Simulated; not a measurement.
The cell is built from the MoS2 1H type as a first guess.

TaO₂: DFT, PBE, PAW with the program's default frozen-core files, scalar-relativistic.

The relaxation starts from this cell:

```
CELL_PARAMETERS angstrom
2.70355 0.00000 0.00000
-1.35178 2.34134 0.00000
0.00000 0.00000 5.27192
ATOMIC_POSITIONS crystal
Ta 0.00000 0.00000 0.00000
O 0.33333 0.66667 0.25000
O 0.33333 0.66667 0.75000
```

Output:

```
Engine: dft
Pseudopotentials: kind: paw
Pseudopotential: Ta, paw, valence charge 13, recommended cutoff 420 eV (normal)
Pseudopotential: O, paw, valence charge 6, recommended cutoff 420 eV (normal)
Functional definition: PBE
  parameter kappa = 0.804
  parameter beta = 0.06672455060314922
  exchange = pbe_x(kappa = kappa, mu = beta*pi^2/3)
  correlation = pbe_c(beta = beta)
Crystal: 3 atoms, lattice volume = 33.371 Å³
Basis set: ecut = 420 eV, 659 PW (Γ), exchange–correlation on 40×40×72 points (8 copies of the dense FFT grid, shifted against one another)
Bands: 17, of which v1, the nominal top of the filled ones, is band 13 counted from 1 (12 counted from 0)
Symmetry: 12 space group operations
Space group: P-6m2 (ITA 187), of the structure as read, at distance tolerance 3.2e-5 Å
k-points: 108 of 1575 (time reversal used)
Non-local potential: Ta, projectors of the file, l = 0: 3, l = 1: 2, l = 2: 2, l = 3: 1
Non-local potential: O, projectors of the file, l = 0: 2, l = 1: 2, l = 2: 1
PAW form: soft (Blöchl's): semilocal exchange-correlation on the pseudo side does not see the compensation charge
PAW one-centre angular grid: Ta, 590 points (default); XC on 64 Gauss nodes
PAW one-centre angular grid: O, 110 points (default); XC on 64 Gauss nodes
Initial density: superposition of atomic densities (neutral atoms: chi_scale 0, normalization atom), corrected by the library's trained network
Initial wavefunctions: pseudopotential atomic-orbital guess
Functional: x = pbe(κ = 0.804, μ = 0.2195149727645171), c = pbe(β = 0.06672455060314922)
SCF iter   1: F=—  HF=-11067.618881 eV  |F-HF|=—  |Δ(HF+E_count)|=         —  Δρ=9.41e-3  dr2=2.82e-2  ethr=1.77e-3  ⟨swp⟩=6.2  Hψ=10498  notcnv=0
preconditioner: auto → LDOS  [metal: Δε(μ)=0.012 eV  Ē_g=12.763 eV  σ=0.030 eV  W_gap=0.10  n_scr=4 (ndim 8)  ℏωp=26.5 eV  f_vac=0.116  D(μ)=2.43/eV (n_scr^D=36)  β→1.0]
SCF iter   2: F=—  HF=-11067.617099 eV  |F-HF|=—  |Δ(HF+E_count)|=   1.78e-3  Δρ=2.89e-3  dr2=4.88e-3  ethr=1.13e-4  ⟨swp⟩=2.7  Hψ=3700  notcnv=0  defer=7
SCF iter   3: F=—  HF=-11067.616405 eV  |F-HF|=—  |Δ(HF+E_count)|=   6.94e-4  Δρ=2.07e-3  dr2=1.46e-3  ethr=1.95e-5  ⟨swp⟩=2.1  Hψ=2668  notcnv=0  defer=7
SCF iter   4: F=—  HF=-11067.616179 eV  |F-HF|=—  |Δ(HF+E_count)|=   2.27e-4  Δρ=5.04e-4  dr2=5.32e-5  ethr=5.85e-6  ⟨swp⟩=2.2  Hψ=2565  notcnv=0  defer=7
SCF iter   5: F=—  HF=-11067.616012 eV  |F-HF|=—  |Δ(HF+E_count)|=   1.66e-4  Δρ=1.95e-4  dr2=4.59e-6  ethr=2.13e-7  ⟨swp⟩=2.1  Hψ=2747  notcnv=0  defer=7
SCF iter   6: F=—  HF=-11067.616017 eV  |F-HF|=—  |Δ(HF+E_count)|=   4.75e-6  Δρ=5.22e-5  dr2=3.11e-7  ethr=1.84e-8  ⟨swp⟩=2.2  Hψ=3083  notcnv=0  defer=7
SCF iter   7: F=-11067.616017 eV  HF=-11067.616018 eV  |F-HF|=1.29e-8  |Δ(HF+E_count)|=   3.44e-7  Δρ=9.01e-6  dr2=2.41e-8  ethr=4.00e-10  ⟨swp⟩=5.8  Hψ=7530  notcnv=0
SCF 1 converged in 7 iterations: F = -11067.616017 eV  dr2 = 2.41e-8
  greatest PAW one-centre occupation: 0.999 electrons in one spin orbital (limit 2), on the Ta atom at site 0 (counted from 0), in its partial waves of l = 0
relax step   1: F+E_penalty+E_count = -11067.61601750 eV  Δ(F+E_penalty+E_count) = +0.000e0 eV  max|allowed force component| = 1.318e0 eV/Å  Δτ_max = 0.0000 Å  P = +38.750 GPa  Ω = 33.371 Å³  (7 SCF iters, dr2 threshold 1.00e-7 eV, accepted)
Crystal: 3 atoms, lattice volume = 36.368 Å³
Basis set: ecut = 420 eV, 701 PW (Γ), exchange–correlation on 40×40×72 points (8 copies of the dense FFT grid, shifted against one another)
Initial density: handed on by an earlier stage of this run
Initial wavefunctions: those handed on with the density
iter 1 solved again at ethr=1.69e-3 eV; its pass at ethr=3.10e-3 eV (dr2=4.22e-1 eV) is discarded
SCF iter   1: F=—  HF=-11068.758089 eV  |F-HF|=—  |Δ(HF+E_count)|=         —  Δρ=2.29e-2  dr2=4.24e-1  ethr=1.69e-3  ⟨swp⟩=1.0  Hψ=13240  notcnv=0
preconditioner: auto → LDOS  [metal: Δε(μ)=0.017 eV  Ē_g=12.842 eV  σ=0.030 eV  W_gap=0.13  n_scr=10 (ndim 8)  ℏωp=25.4 eV  f_vac=0.150  D(μ)=2.64/eV (n_scr^D=36)  β→1.0]
SCF iter   2: F=—  HF=-11068.666265 eV  |F-HF|=—  |Δ(HF+E_count)|=   9.18e-2  Δρ=9.90e-3  dr2=3.85e-2  ethr=1.69e-3  ⟨swp⟩=2.1  Hψ=2833  notcnv=0
SCF iter   3: F=—  HF=-11068.662694 eV  |F-HF|=—  |Δ(HF+E_count)|=   3.57e-3  Δρ=5.53e-3  dr2=1.54e-2  ethr=1.54e-4  ⟨swp⟩=2.2  Hψ=3573  notcnv=0  defer=13
SCF iter   4: F=—  HF=-11068.659581 eV  |F-HF|=—  |Δ(HF+E_count)|=   3.11e-3  Δρ=1.62e-3  dr2=6.00e-4  ethr=6.17e-5  ⟨swp⟩=2.0  Hψ=2970  notcnv=0  defer=13
SCF iter   5: F=—  HF=-11068.659776 eV  |F-HF|=—  |Δ(HF+E_count)|=   1.95e-4  Δρ=6.54e-4  dr2=6.48e-5  ethr=2.40e-6  ⟨swp⟩=2.1  Hψ=2792  notcnv=0  defer=13
SCF iter   6: F=—  HF=-11068.659758 eV  |F-HF|=—  |Δ(HF+E_count)|=   1.72e-5  Δρ=2.55e-4  dr2=1.01e-5  ethr=2.59e-7  ⟨swp⟩=2.2  Hψ=2978  notcnv=0  defer=13
SCF iter   7: F=-11068.659765 eV  HF=-11068.659765 eV  |F-HF|=1.91e-7  |Δ(HF+E_count)|=   6.57e-6  Δρ=3.21e-5  dr2=1.48e-7  ethr=1.20e-9  ⟨swp⟩=4.8  Hψ=9031  notcnv=0
SCF 2 converged in 7 iterations: F = -11068.659765 eV  dr2 = 1.48e-7
relax step   2: F+E_penalty+E_count = -11068.65976517 eV  Δ(F+E_penalty+E_count) = -1.044e0 eV  max|allowed force component| = 7.466e-1 eV/Å  Δτ_max = 0.0584 Å  P = +16.488 GPa  Ω = 36.368 Å³  energy of the carried Pulay correction = -1.367e-2 eV  (7 SCF iters, dr2 threshold 3.00e-7 eV, accepted)
Crystal: 3 atoms, lattice volume = 40.057 Å³
Basis set: ecut = 420 eV, 761 PW (Γ), exchange–correlation on 40×40×72 points (8 copies of the dense FFT grid, shifted against one another)
iter 1 solved again at ethr=9.90e-4 eV; its pass at ethr=3.10e-3 eV (dr2=2.47e-1 eV) is discarded
SCF iter   1: F=—  HF=-11069.014863 eV  |F-HF|=—  |Δ(HF+E_count)|=         —  Δρ=1.72e-2  dr2=2.49e-1  ethr=9.90e-4  ⟨swp⟩=1.0  Hψ=11511  notcnv=0
preconditioner: auto → LDOS  [metal: Δε(μ)=0.011 eV  Ē_g=12.462 eV  σ=0.030 eV  W_gap=0.09  n_scr=10 (ndim 8)  ℏωp=24.2 eV  f_vac=0.192  D(μ)=4.41/eV (n_scr^D=66)  β→1.0]
SCF iter   2: F=—  HF=-11068.958315 eV  |F-HF|=—  |Δ(HF+E_count)|=   5.65e-2  Δρ=9.38e-3  dr2=4.79e-2  ethr=9.90e-4  ⟨swp⟩=2.0  Hψ=2912  notcnv=0
SCF iter   3: F=—  HF=-11068.954615 eV  |F-HF|=—  |Δ(HF+E_count)|=   3.70e-3  Δρ=5.80e-3  dr2=2.02e-2  ethr=1.92e-4  ⟨swp⟩=2.3  Hψ=3182  notcnv=0
SCF iter   4: F=—  HF=-11068.949979 eV  |F-HF|=—  |Δ(HF+E_count)|=   4.64e-3  Δρ=2.21e-3  dr2=1.92e-3  ethr=8.08e-5  ⟨swp⟩=2.1  Hψ=3158  notcnv=0  defer=1
SCF iter   5: F=—  HF=-11068.949921 eV  |F-HF|=—  |Δ(HF+E_count)|=   5.78e-5  Δρ=8.84e-4  dr2=1.44e-4  ethr=7.69e-6  ⟨swp⟩=2.6  Hψ=2917  notcnv=0  defer=1
SCF iter   6: F=—  HF=-11068.949874 eV  |F-HF|=—  |Δ(HF+E_count)|=   4.68e-5  Δρ=4.67e-4  dr2=2.96e-5  ethr=5.75e-7  ⟨swp⟩=2.5  Hψ=2876  notcnv=0  defer=1
SCF iter   7: F=—  HF=-11068.949925 eV  |F-HF|=—  |Δ(HF+E_count)|=   5.03e-5  Δρ=1.12e-4  dr2=2.11e-6  ethr=1.19e-7  ⟨swp⟩=2.3  Hψ=2851  notcnv=0  defer=1
[...]
iter 1 solved again at ethr=1.40e-7 eV; its pass at ethr=3.10e-3 eV (dr2=3.50e-5 eV) is discarded
SCF iter   1: F=—  HF=-11069.079516 eV  |F-HF|=—  |Δ(HF+E_count)|=         —  Δρ=1.42e-4  dr2=6.21e-7  ethr=1.40e-7  ⟨swp⟩=4.0  Hψ=16624  notcnv=0
preconditioner: auto → LDOS  [metal: Δε(μ)=0.007 eV  Ē_g=12.024 eV  σ=0.030 eV  W_gap=0.06  n_scr=10 (ndim 8)  ℏωp=22.4 eV  f_vac=0.273  D(μ)=4.05/eV (n_scr^D=48)  β→1.0]
SCF iter   2: F=—  HF=-11069.079804 eV  |F-HF|=—  |Δ(HF+E_count)|=   2.88e-4  Δρ=2.31e-5  dr2=1.35e-7  ethr=2.48e-9  ⟨swp⟩=3.0  Hψ=3433  notcnv=0
SCF iter   3: F=—  HF=-11069.079804 eV  |F-HF|=—  |Δ(HF+E_count)|=   5.66e-8  Δρ=4.63e-6  dr2=4.97e-9  ethr=5.40e-10  ⟨swp⟩=2.0  Hψ=2677  notcnv=0
SCF iter   4: F=—  HF=-11069.079804 eV  |F-HF|=—  |Δ(HF+E_count)|=   5.81e-8  Δρ=2.19e-6  dr2=1.44e-9  ethr=1.99e-11  ⟨swp⟩=2.0  Hψ=2615  notcnv=0
SCF iter   5: F=—  HF=-11069.079804 eV  |F-HF|=—  |Δ(HF+E_count)|=  7.60e-10  Δρ=7.50e-7  dr2=1.91e-10  ethr=5.76e-12  ⟨swp⟩=2.5  Hψ=2798  notcnv=0
SCF iter   6: F=-11069.079804 eV  HF=-11069.079804 eV  |F-HF|=5.46e-12  |Δ(HF+E_count)|=  9.28e-11  Δρ=1.71e-7  dr2=9.10e-12  ethr=1.00e-12  ⟨swp⟩=7.9  Hψ=9620  notcnv=0
SCF 26 converged in 6 iterations: F = -11069.079804 eV  dr2 = 9.10e-12
relax step  26: F+E_penalty+E_count = -11069.07980400 eV  Δ(F+E_penalty+E_count) = -1.487e-3 eV  max|allowed force component| = 1.119e-3 eV/Å  Δτ_max = 0.0000 Å  P = -0.001 GPa  Ω = 46.702 Å³  stress off target by 6.40e-2 GPa  SCF on the basis re-selected at this cell (its energy is not comparable with the rows above)  (6 SCF iters)
basis re-selected at this cell: Δ(F+E_penalty+E_count) = -1.487e-3 eV, ΔP = +0.015 GPa vs the last step (what re-selecting the basis moved, of the pressure what is left beyond the Pulay correction that the steps carried, after the strain that the cell walked since its last selection, with what the two solves' SCF thresholds leave and, on support functions, any second-order correction that the steps lacked; it is no measure of the basis error at this ecutwfc). This SCF's stress stands 6.40e-2 GPa from its target on what of the cell is left free (relax.cell.stress_tol is 5.00e-2 GPa) and its largest allowed force component is 1.12e-3 eV/Å (relax.f_tol is 5.00e-3 eV/Å): not within both, so this SCF does not close the relaxation
Crystal: 3 atoms, lattice volume = 46.931 Å³
iter 1 solved again at ethr=1.04e-6 eV; its pass at ethr=3.10e-3 eV (dr2=2.61e-4 eV) is discarded
SCF iter   1: F=—  HF=-11069.079040 eV  |F-HF|=—  |Δ(HF+E_count)|=         —  Δρ=8.95e-4  dr2=2.47e-4  ethr=1.04e-6  ⟨swp⟩=3.2  Hψ=12241  notcnv=0
preconditioner: auto → LDOS  [metal: Δε(μ)=0.009 eV  Ē_g=12.032 eV  σ=0.030 eV  W_gap=0.07  n_scr=10 (ndim 8)  ℏωp=22.3 eV  f_vac=0.276  D(μ)=4.08/eV (n_scr^D=48)  β→1.0]
SCF iter   2: F=—  HF=-11069.078992 eV  |F-HF|=—  |Δ(HF+E_count)|=   4.82e-5  Δρ=2.27e-4  dr2=2.52e-5  ethr=9.87e-7  ⟨swp⟩=2.0  Hψ=2522  notcnv=0
SCF iter   3: F=—  HF=-11069.079026 eV  |F-HF|=—  |Δ(HF+E_count)|=   3.37e-5  Δρ=1.35e-4  dr2=1.20e-5  ethr=1.01e-7  ⟨swp⟩=2.1  Hψ=2691  notcnv=0
SCF iter   4: F=—  HF=-11069.079023 eV  |F-HF|=—  |Δ(HF+E_count)|=   2.95e-6  Δρ=6.28e-5  dr2=2.51e-6  ethr=4.80e-8  ⟨swp⟩=2.1  Hψ=2335  notcnv=0
SCF iter   5: F=—  HF=-11069.079023 eV  |F-HF|=—  |Δ(HF+E_count)|=   6.08e-8  Δρ=2.36e-5  dr2=1.76e-7  ethr=1.00e-8  ⟨swp⟩=2.5  Hψ=2675  notcnv=0
SCF iter   6: F=—  HF=-11069.079023 eV  |F-HF|=—  |Δ(HF+E_count)|=   7.54e-9  Δρ=1.10e-5  dr2=2.44e-8  ethr=7.04e-10  ⟨swp⟩=2.0  Hψ=2554  notcnv=0
SCF iter   7: F=-11069.079023 eV  HF=-11069.079023 eV  |F-HF|=5.37e-9  |Δ(HF+E_count)|=   3.82e-8  Δρ=3.95e-6  dr2=2.44e-9  ethr=4.10e-11  ⟨swp⟩=5.6  Hψ=7193  notcnv=0
SCF 27 converged in 7 iterations: F = -11069.079023 eV  dr2 = 2.44e-9
relax step  27: F+E_penalty+E_count = -11069.07902256 eV  Δ(F+E_penalty+E_count) = +7.814e-4 eV  max|allowed force component| = 3.571e-3 eV/Å  Δτ_max = 0.0052 Å  P = +0.033 GPa  Ω = 46.931 Å³  energy of the carried Pulay correction = -8.257e-4 eV  (7 SCF iters, dr2 threshold 1.02e-8 eV, accepted)
iter 1 solved again at ethr=1.40e-7 eV; its pass at ethr=3.10e-3 eV (dr2=3.49e-5 eV) is discarded
SCF iter   1: F=—  HF=-11069.079749 eV  |F-HF|=—  |Δ(HF+E_count)|=         —  Δρ=9.04e-5  dr2=2.29e-7  ethr=1.40e-7  ⟨swp⟩=4.0  Hψ=16629  notcnv=0
preconditioner: auto → LDOS  [metal: Δε(μ)=0.009 eV  Ē_g=12.026 eV  σ=0.030 eV  W_gap=0.08  n_scr=10 (ndim 8)  ℏωp=22.3 eV  f_vac=0.276  D(μ)=4.06/eV (n_scr^D=48)  β→1.0]
SCF iter   2: F=—  HF=-11069.079922 eV  |F-HF|=—  |Δ(HF+E_count)|=   1.73e-4  Δρ=1.27e-5  dr2=4.44e-8  ethr=9.18e-10  ⟨swp⟩=3.4  Hψ=4097  notcnv=0
SCF iter   3: F=—  HF=-11069.079923 eV  |F-HF|=—  |Δ(HF+E_count)|=   1.13e-7  Δρ=2.75e-6  dr2=2.14e-9  ethr=1.78e-10  ⟨swp⟩=2.1  Hψ=2659  notcnv=0
SCF iter   4: F=—  HF=-11069.079923 eV  |F-HF|=—  |Δ(HF+E_count)|=   3.51e-8  Δρ=1.29e-6  dr2=6.27e-10  ethr=8.57e-12  ⟨swp⟩=2.9  Hψ=3164  notcnv=0
SCF iter   5: F=—  HF=-11069.079923 eV  |F-HF|=—  |Δ(HF+E_count)|=  1.64e-10  Δρ=4.09e-7  dr2=7.67e-11  ethr=2.51e-12  ⟨swp⟩=2.6  Hψ=2764  notcnv=0
SCF iter   6: F=-11069.079923 eV  HF=-11069.079923 eV  |F-HF|=0.00e0  |Δ(HF+E_count)|=  1.82e-11  Δρ=1.27e-7  dr2=6.23e-12  ethr=1.00e-12  ⟨swp⟩=7.5  Hψ=9245  notcnv=0
SCF 28 converged in 6 iterations: F = -11069.079923 eV  dr2 = 6.23e-12
relax step  28: F+E_penalty+E_count = -11069.07992254 eV  Δ(F+E_penalty+E_count) = -9.000e-4 eV  max|allowed force component| = 3.851e-3 eV/Å  Δτ_max = 0.0000 Å  P = +0.042 GPa  Ω = 46.931 Å³  stress off target by 6.97e-2 GPa  SCF on the basis re-selected at this cell (its energy is not comparable with the rows above)  (6 SCF iters)
basis re-selected at this cell: Δ(F+E_penalty+E_count) = -9.000e-4 eV, ΔP = +0.009 GPa vs the last step (what re-selecting the basis moved, of the pressure what is left beyond the Pulay correction that the steps carried, after the strain that the cell walked since its last selection, with what the two solves' SCF thresholds leave and, on support functions, any second-order correction that the steps lacked; it is no measure of the basis error at this ecutwfc). This SCF's stress stands 6.97e-2 GPa from its target on what of the cell is left free (relax.cell.stress_tol is 5.00e-2 GPa) and its largest allowed force component is 3.85e-3 eV/Å (relax.f_tol is 5.00e-3 eV/Å): not within both, so this SCF does not close the relaxation
Crystal: 3 atoms, lattice volume = 47.129 Å³
iter 1 solved again at ethr=7.55e-7 eV; its pass at ethr=3.10e-3 eV (dr2=1.89e-4 eV) is discarded
SCF iter   1: F=—  HF=-11069.079246 eV  |F-HF|=—  |Δ(HF+E_count)|=         —  Δρ=6.90e-4  dr2=1.76e-4  ethr=7.55e-7  ⟨swp⟩=3.3  Hψ=12237  notcnv=0
preconditioner: auto → LDOS  [metal: Δε(μ)=0.010 eV  Ē_g=12.028 eV  σ=0.030 eV  W_gap=0.08  n_scr=10 (ndim 8)  ℏωp=22.3 eV  f_vac=0.278  D(μ)=4.08/eV (n_scr^D=48)  β→1.0]
SCF iter   2: F=—  HF=-11069.079207 eV  |F-HF|=—  |Δ(HF+E_count)|=   3.86e-5  Δρ=1.95e-4  dr2=1.93e-5  ethr=7.02e-7  ⟨swp⟩=2.0  Hψ=2534  notcnv=0
SCF iter   3: F=—  HF=-11069.079247 eV  |F-HF|=—  |Δ(HF+E_count)|=   3.96e-5  Δρ=1.14e-4  dr2=8.85e-6  ethr=7.71e-8  ⟨swp⟩=2.1  Hψ=2691  notcnv=0
SCF iter   4: F=—  HF=-11069.079244 eV  |F-HF|=—  |Δ(HF+E_count)|=   2.97e-6  Δρ=5.33e-5  dr2=1.80e-6  ethr=3.54e-8  ⟨swp⟩=2.0  Hψ=2413  notcnv=0
SCF iter   5: F=—  HF=-11069.079244 eV  |F-HF|=—  |Δ(HF+E_count)|=   2.21e-7  Δρ=1.91e-5  dr2=1.12e-7  ethr=7.20e-9  ⟨swp⟩=2.4  Hψ=2648  notcnv=0
SCF iter   6: F=—  HF=-11069.079244 eV  |F-HF|=—  |Δ(HF+E_count)|=   1.56e-8  Δρ=9.14e-6  dr2=1.67e-8  ethr=4.48e-10  ⟨swp⟩=2.1  Hψ=2610  notcnv=0
SCF iter   7: F=-11069.079244 eV  HF=-11069.079244 eV  |F-HF|=3.48e-9  |Δ(HF+E_count)|=   2.61e-8  Δρ=3.26e-6  dr2=1.76e-9  ethr=4.85e-11  ⟨swp⟩=5.3  Hψ=6923  notcnv=0
SCF 29 converged in 7 iterations: F = -11069.079244 eV  dr2 = 1.76e-9
relax step  29: F+E_penalty+E_count = -11069.07924391 eV  Δ(F+E_penalty+E_count) = +6.786e-4 eV  max|allowed force component| = 8.923e-4 eV/Å  Δτ_max = 0.0040 Å  P = -0.020 GPa  Ω = 47.129 Å³  energy of the carried Pulay correction = -7.023e-4 eV  (7 SCF iters, dr2 threshold 1.21e-8 eV, accepted)
iter 1 solved again at ethr=1.43e-7 eV; its pass at ethr=3.10e-3 eV (dr2=3.57e-5 eV) is discarded
SCF iter   1: F=—  HF=-11069.079883 eV  |F-HF|=—  |Δ(HF+E_count)|=         —  Δρ=3.78e-5  dr2=9.24e-8  ethr=1.43e-7  ⟨swp⟩=4.0  Hψ=16689  notcnv=0
preconditioner: auto → LDOS  [metal: Δε(μ)=0.010 eV  Ē_g=12.023 eV  σ=0.030 eV  W_gap=0.08  n_scr=10 (ndim 8)  ℏωp=22.3 eV  f_vac=0.278  D(μ)=4.06/eV (n_scr^D=48)  β→1.0]
SCF iter   2: F=—  HF=-11069.079923 eV  |F-HF|=—  |Δ(HF+E_count)|=   4.02e-5  Δρ=1.02e-5  dr2=2.78e-8  ethr=3.70e-10  ⟨swp⟩=3.0  Hψ=3851  notcnv=0
SCF iter   3: F=—  HF=-11069.079923 eV  |F-HF|=—  |Δ(HF+E_count)|=   3.45e-9  Δρ=2.08e-6  dr2=1.05e-9  ethr=1.11e-10  ⟨swp⟩=2.0  Hψ=2651  notcnv=0
SCF iter   4: F=—  HF=-11069.079923 eV  |F-HF|=—  |Δ(HF+E_count)|=  9.88e-10  Δρ=9.60e-7  dr2=2.98e-10  ethr=4.21e-12  ⟨swp⟩=2.1  Hψ=2554  notcnv=0
SCF iter   5: F=—  HF=-11069.079923 eV  |F-HF|=—  |Δ(HF+E_count)|=  1.31e-10  Δρ=2.86e-7  dr2=3.32e-11  ethr=1.19e-12  ⟨swp⟩=2.2  Hψ=2610  notcnv=0
SCF iter   6: F=-11069.079923 eV  HF=-11069.079923 eV  |F-HF|=5.46e-12  |Δ(HF+E_count)|=  1.09e-11  Δρ=5.04e-8  dr2=1.16e-12  ethr=1.00e-12  ⟨swp⟩=7.2  Hψ=8920  notcnv=0
SCF 30 converged in 6 iterations: F = -11069.079923 eV  dr2 = 1.16e-12
relax step  30: F+E_penalty+E_count = -11069.07992280 eV  Δ(F+E_penalty+E_count) = -6.789e-4 eV  max|allowed force component| = 7.215e-4 eV/Å  Δτ_max = 0.0000 Å  P = -0.014 GPa  Ω = 47.129 Å³  stress off target by 3.08e-2 GPa  SCF on the basis re-selected at this cell (its energy is not comparable with the rows above)  (6 SCF iters)
basis re-selected at this cell: Δ(F+E_penalty+E_count) = -6.789e-4 eV, ΔP = +0.006 GPa vs the last step (what re-selecting the basis moved, of the pressure what is left beyond the Pulay correction that the steps carried, after the strain that the cell walked since its last selection, with what the two solves' SCF thresholds leave and, on support functions, any second-order correction that the steps lacked; it is no measure of the basis error at this ecutwfc). This SCF's stress stands 3.08e-2 GPa from its target on what of the cell is left free (relax.cell.stress_tol is 5.00e-2 GPa) and its largest allowed force component is 7.22e-4 eV/Å (relax.f_tol is 5.00e-3 eV/Å): within both
SCF converged after 6 iterations
Free energy (F): -11069.079923 eV
Harris-Foulkes:  -11069.079923 eV  (|F-HF|=5.46e-12)
Internal energy: -11069.068534 eV  (E = F + TS)
E sigma→0 (E₀):  -11069.074228 eV
Entropy (-TS):   -0.011389 eV (-3.796 meV/atom)
Fermi energy:    7.341778 eV
--- Per-component energies (eV) ---
  E_band       = -291.428963
  E_kinetic    = 715.098457
  E_local      = -2760.171043  (includes V_loc(G=0)·N_el)
  E_nonlocal   = 110.060045
  E_hartree    = 1109.710726
  E_xc         = -365.534539
  E_vxc        = -391.645999  (∫ρ·V_xc dr)
  E_paw        = -8712.518547  (= ΣΔE_a)
  E_vpaw       = -184.197008  (= ΣTr[D̂ρ^β])
  E_aug_tail   = 0.005177  (compensation charges beyond the density's cutoff)
  E_ewald      = -1165.718810
  E_smearing   = -0.011389  (= −TS)
  E_closure    = 0.000000  (closes the sum)
  Σ components = -11069.079923   (vs F -11069.079923, Δ=0.00e0)
--- Forces (eV/Å), atoms counted from 1 ---
  atom   1  Ta     0.00000000     0.00000000    -0.00000000
  atom   2  O      0.00000000     0.00000000    -0.00072152
  atom   3  O      0.00000000     0.00000000     0.00072152
  max |Σ_I F_I| component: 1.41e-15 eV/Å
--- Stress (GPa, compression-positive) ---
       -0.030832       0.000000       0.000000
        0.000000      -0.030832      -0.000000
        0.000000      -0.000000       0.019824
  P = ⅓ Tr σ = -0.0139 GPa (-0.139 kbar)
--- Relaxed structure (22 steps of the walk, 22 accepted, 8 SCFs on fresh bases) ---
  F+E_penalty+E_count = -11069.07992280 eV   max|allowed force component| = 7.215e-4 eV/Å   (the final SCF, on the basis selected at the relaxed cell)
  cell:  # Å, volume = 47.1288 Å³
    - [2.9765723914168323, -8.843165104569004e-33, 2.587649124381153e-33]
    - [-1.4882861957084161, 2.5777873071703743, 1.1526669429213632e-17]
    - [5.045915792608236e-33, 2.5954210221817926e-17, 6.14218046366652]
  atoms:
    - { symbol: Ta, position: [-3.0794086564564065e-33, -2.878355989888598e-17, -4.1302555350439244e-19] }
    - { symbol: O, position: [0.33333333333333337, 0.6666666666666667, 0.19224896519533452] }
    - { symbol: O, position: [0.33333333333333337, 0.6666666666666667, 0.8077510348046655] }
```

Spin polarisation is left out, and whether a magnetic state lies lower isn't shown here.

The run behind this (3 atoms in its input) took 3.3 min of wall time on one thread of AMD EPYC 7R43 (Zen 3), with a peak memory of 0.46 GiB. The command was `dft run input.yaml --threads 1 --pin off --max-ram 3072MiB --backend cpu --events-out ev --progress --plain --runs-dir out`. The host was shared, so the time is rough. The program was a development build.
